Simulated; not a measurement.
Input

```yaml
crystal:
  lattice:
    - [0.0, 1.7596893266, 1.7596893266]
    - [1.7596893266, 0.0, 1.7596893266]
    - [1.7596893266, 1.7596893266, 0.0]
  atoms:
    - { symbol: Ni, position: [0.0, 0.0, 0.0], spin: 0.672 }
hamiltonian:
  xc: pbe
  pseudopotentials:
    kind: paw
    paw:
      Ni: "pseudopotentials/Ni.paw"
basis:
  ecutwfc: 420
  fft_grid_basis: typed
kpoints:
  mp_grid: { grid: [15, 15, 15], shift: [0, 0, 0] }
magnetization:
  spin_polarized: true
scf:
  occupations: { method: gaussian, width: 0.1 }
  lower_state_search: "off"
output:
  stress: true
```

and its output:

```
Engine: dft, x86_64-unknown-linux-gnu
Pseudopotentials: kind: paw
Pseudopotential: Ni, paw, valence charge 18, recommended cutoff 420 eV (normal) 
Functional definition: PBE
  parameter kappa = 0.804
  parameter beta = 0.06672455060314922
  exchange = pbe_x(kappa = kappa, mu = beta*pi^2/3)
  correlation = pbe_c(beta = beta)
Crystal: 1 atoms, lattice volume = 10.898 Å³
Basis set: ecut = 420 eV, 181 PW (Γ)
Bands: 14, of which v1, the nominal top of the filled ones, is band 9 counted from 1 (8 counted from 0)
Symmetry: 48 space group operations
Space group: Fm-3m (ITA 225), of the structure as read, at distance tolerance 2.2e-5 Å
Magnetic group: BNS 225.116 (UNI 1618), of the structure as read, at distance tolerance 2.2e-5 Å
k-points: 120 of 3375
Non-local potential: Ni, projectors of the file, l = 0: 3, l = 1: 2, l = 2: 3, l = 3: 1
PAW form: soft (Blöchl's): semilocal exchange-correlation on the pseudo side does not see the compensation charge
PAW one-centre angular grid: Ni, 590 points (default); XC on 64 Gauss nodes
Initial density: superposition of atomic densities (chi_scale 0.1, normalization cell)
Starting moments: Σ|m| = 0.672 μB on 1 of 1 site
Initial wavefunctions: pseudopotential atomic-orbital guess
Functional: x = pbe(κ = 0.804, μ = 0.2195149727645171), c = pbe(β = 0.06672455060314922)
iter 1 solved again at ethr=2.85e-4 eV; its pass at ethr=3.10e-3 eV (dr2=5.13e-2 eV) is discarded
SCF iter   1: F=—  HF=-5839.708758 eV  |F-HF|=—  |Δ(HF+E_count)|=         —  Δρ=2.86e-2 (↑2.86e-2 ↓1.43e-2)  dr2=5.02e-2  dr2_m=2.09e-2  M=0.628 μB ∫|m|=0.654 μB  β_m=1.00  ethr=2.85e-4  ⟨swp⟩=1.0  Hψ=22991  notcnv=0
SCF iter   2: F=—  HF=-5839.710430 eV  |F-HF|=—  |Δ(HF+E_count)|=   1.67e-3  Δρ=1.05e-2 (↑8.72e-3 ↓1.05e-2)  dr2=2.89e-3  dr2_m=4.37e-3  M=0.639 μB ∫|m|=0.699 μB  β_m=1.00  ethr=2.79e-4  ⟨swp⟩=2.5  Hψ=5729  notcnv=0
SCF iter   3: F=—  HF=-5839.712072 eV  |F-HF|=—  |Δ(HF+E_count)|=   1.64e-3  Δρ=7.88e-3 (↑7.88e-3 ↓6.60e-3)  dr2=6.23e-3  dr2_m=1.91e-4  M=0.636 μB ∫|m|=0.709 μB  β_m=1.00  ethr=1.60e-5  ⟨swp⟩=2.2  Hψ=5686  notcnv=0
SCF iter   4: F=—  HF=-5839.718537 eV  |F-HF|=—  |Δ(HF+E_count)|=   6.46e-3  Δρ=1.92e-3 (↑1.92e-3 ↓9.11e-4)  dr2=9.55e-5  dr2_m=1.75e-4  M=0.640 μB ∫|m|=0.718 μB  β_m=1.00  ethr=1.60e-5  ⟨swp⟩=2.0  Hψ=6591  notcnv=0  defer=1
SCF iter   5: F=—  HF=-5839.721576 eV  |F-HF|=—  |Δ(HF+E_count)|=   3.04e-3  Δρ=1.62e-3 (↑1.62e-3 ↓7.85e-4)  dr2=7.99e-5  dr2_m=1.19e-4  M=0.644 μB ∫|m|=0.725 μB  β_m=1.00  ethr=5.30e-7  ⟨swp⟩=2.0  Hψ=5540  notcnv=0  defer=1
SCF iter   6: F=—  HF=-5839.723483 eV  |F-HF|=—  |Δ(HF+E_count)|=   1.91e-3  Δρ=1.03e-3 (↑1.03e-3 ↓7.58e-4)  dr2=1.58e-5  dr2_m=6.97e-5  M=0.647 μB ∫|m|=0.730 μB  β_m=0.30  ethr=4.44e-7  ⟨swp⟩=2.3  Hψ=4711  notcnv=0  defer=1
Mixer restart at iter 6: flushing history
spin-set hold released at iteration 6 (site moments contracting): the magnetisation degrees of freedom join the quasi-Newton model from the next iteration; the mixer history was flushed
SCF iter   7: F=—  HF=-5839.724938 eV  |F-HF|=—  |Δ(HF+E_count)|=   1.45e-3  Δρ=1.28e-3 (↑1.17e-3 ↓1.28e-3)  dr2=4.89e-6  dr2_m=1.41e-4  M=0.650 μB ∫|m|=0.734 μB  β_m=0.60  ethr=8.76e-8  ⟨swp⟩=2.0  Hψ=5453  notcnv=0  defer=1
SCF iter   8: F=—  HF=-5839.726680 eV  |F-HF|=—  |Δ(HF+E_count)|=   1.74e-3  Δρ=1.86e-3 (↑1.86e-3 ↓4.90e-4)  dr2=2.65e-4  dr2_m=6.89e-5  M=0.656 μB ∫|m|=0.746 μB  β_m=0.64  ethr=2.72e-8  ⟨swp⟩=3.0  Hψ=6705  notcnv=0  defer=1
SCF iter   9: F=—  HF=-5839.726754 eV  |F-HF|=—  |Δ(HF+E_count)|=   7.40e-5  Δρ=2.42e-3 (↑7.72e-4 ↓2.42e-3)  dr2=5.86e-4  dr2_m=7.33e-5  M=0.660 μB ∫|m|=0.750 μB  β_m=0.52  ethr=2.72e-8  ⟨swp⟩=3.4  Hψ=7368  notcnv=0  defer=1
SCF iter  10: F=—  HF=-5839.726648 eV  |F-HF|=—  |Δ(HF+E_count)|=   1.05e-4  Δρ=9.36e-5 (↑9.36e-5 ↓4.85e-5)  dr2=2.05e-7  dr2_m=4.86e-7  M=0.659 μB ∫|m|=0.750 μB  β_m=0.76  ethr=2.72e-8  ⟨swp⟩=2.6  Hψ=6355  notcnv=0  defer=1
iter 11 did not close the SCF: its close was put off for a magnetic moment that had not settled (scf_convergence_deferred on its scf_iter line)
SCF iter  11: F=-5839.726649 eV  HF=-5839.726649 eV  |F-HF|=4.67e-8  |Δ(HF+E_count)|=   3.08e-7  Δρ=2.70e-5 (↑2.70e-5 ↓1.54e-5)  dr2=8.06e-8  dr2_m=1.49e-8  M=0.659 μB ∫|m|=0.750 μB  β_m=0.88  ethr=5.56e-10  ⟨swp⟩=4.0  Hψ=10646  notcnv=0
SCF iter  12: F=-5839.726649 eV  HF=-5839.726649 eV  |F-HF|=1.53e-9  |Δ(HF+E_count)|=   1.46e-8  Δρ=5.73e-6 (↑8.05e-7 ↓5.73e-6)  dr2=1.95e-9  dr2_m=7.90e-10  M=0.659 μB ∫|m|=0.750 μB  ethr=4.48e-10  ⟨swp⟩=2.6  Hψ=10924  notcnv=0
SCF 1 converged in 12 iterations: F = -5839.726649 eV  dr2 = 1.95e-9
SCF converged after 12 iterations
Magnetization: 0.6589 μB (9.3295 up, 8.6705 down)
Absolute magnetization: 0.7510 μB (∫|ρ↑−ρ↓|, with the PAW one-centre terms)
Spin contamination: 0.0073 ħ² per cell (⟨S²⟩ above its minimum at these occupations)
Per-site moments (μB) at R_I (Å): [(0.6980563583815065, 1.0265378108868708)]
Free energy (F): -5839.726649 eV
Harris-Foulkes:  -5839.726649 eV  (|F-HF|=1.53e-9)
Internal energy: -5839.718246 eV  (E = F + TS)
E sigma→0 (E₀):  -5839.722447 eV
Entropy (-TS):   -0.008403 eV (-8.403 meV/atom)
Fermi energy:    18.151327 eV
--- Per-component energies (eV) ---
  E_band       = -285.024231
  E_kinetic    = 282.032731
  E_local      = -3439.484216  (includes V_loc(G=0)·N_el)
  E_nonlocal   = 635.470551
  E_hartree    = 1435.596567
  E_xc         = -84.791615
  E_vxc        = -109.337978  (∫ρ·V_xc dr)
  E_paw        = -1629.568084  (= ΣΔE_a)
  E_vpaw       = -524.902412  (= ΣTr[D̂ρ^β])
  E_aug_tail   = 0.000589  (compensation charges beyond the density's cutoff)
  E_ewald      = -3038.974768
  E_smearing   = -0.008403  (= −TS)
  E_closure    = 0.000000  (closes the sum)
  Σ components = -5839.726649   (vs F -5839.726649, Δ=0.00e0)
--- Stress (GPa, compression-positive) ---
       -0.025797      -0.000000       0.000000
       -0.000000      -0.025797      -0.000000
        0.000000       0.000000      -0.025797
  P = ⅓ Tr σ = -0.0258 GPa (-0.258 kbar)
```

Launched by

```sh
dft run input.yaml --threads 1 --pin off --max-ram 3584MiB --backend cpu --events-out ev --progress --plain --runs-dir out
```

On 1 thread of Intel(R) Xeon(R) Platinum 8259CL CPU @ 2.50GHz (Skylake/Cascade Lake) (shared host) this took about 4.9 s of wall time and 4.9 s of CPU time.
